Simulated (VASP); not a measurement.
DyN, 2 atoms in the cell. The structure is cubic, space group F-43m (No. 216). The conventional cell has a = 5.402 Å, b = 5.402 Å, c = 5.402 Å, α = 90.00°, β = 90.00°, γ = 90.00°. Dy (site symmetry -43m) has 4 N at 2.34 Å as nearest neighbours. Around N (site symmetry -43m) lie 4 Dy at 2.34 Å. The cell comes from a database or a generator and needn't be the stable form of this composition.

- Program: VASP 6.6.1
- Task: single point
- Functional: r2SCAN
- Potentials or basis: VASP PAW PBE potentials, release 64 (Dy, N)
- Cutoff: 520 eV
- k mesh: 6 × 6 × 6
- Occupations: gaussian, width 0.05 eV
- Spin: collinear spin, ferromagnetic start
- Starting moments: [5.0, 0.0] μB
- Fixed moment: 0 μB
- Hubbard terms: Dy f U = 3 eV
- Further INCAR settings: ALGO = Normal; EDIFF = 1e-07

Potentials or basis: VASP PAW PBE potentials, release 64 (Dy, N).

Launch:

```sh
$ cat potpaw_PBE.64/Dy/POTCAR potpaw_PBE.64/N/POTCAR > POTCAR
$ mpirun -np 1 vasp_std > vasp.out
```

Hardware: 1 thread of Intel(R) Xeon(R) Platinum 8375C CPU @ 2.90GHz (Ice Lake) (shared host).

Problem. How long does it take, and how much memory?

Solution. Wall time 5 min on 1 thread of Intel(R) Xeon(R) Platinum 8375C CPU @ 2.90GHz (Ice Lake) (shared host), peak memory 0.21 GiB. Counts: scf iterations 38, k points 16.
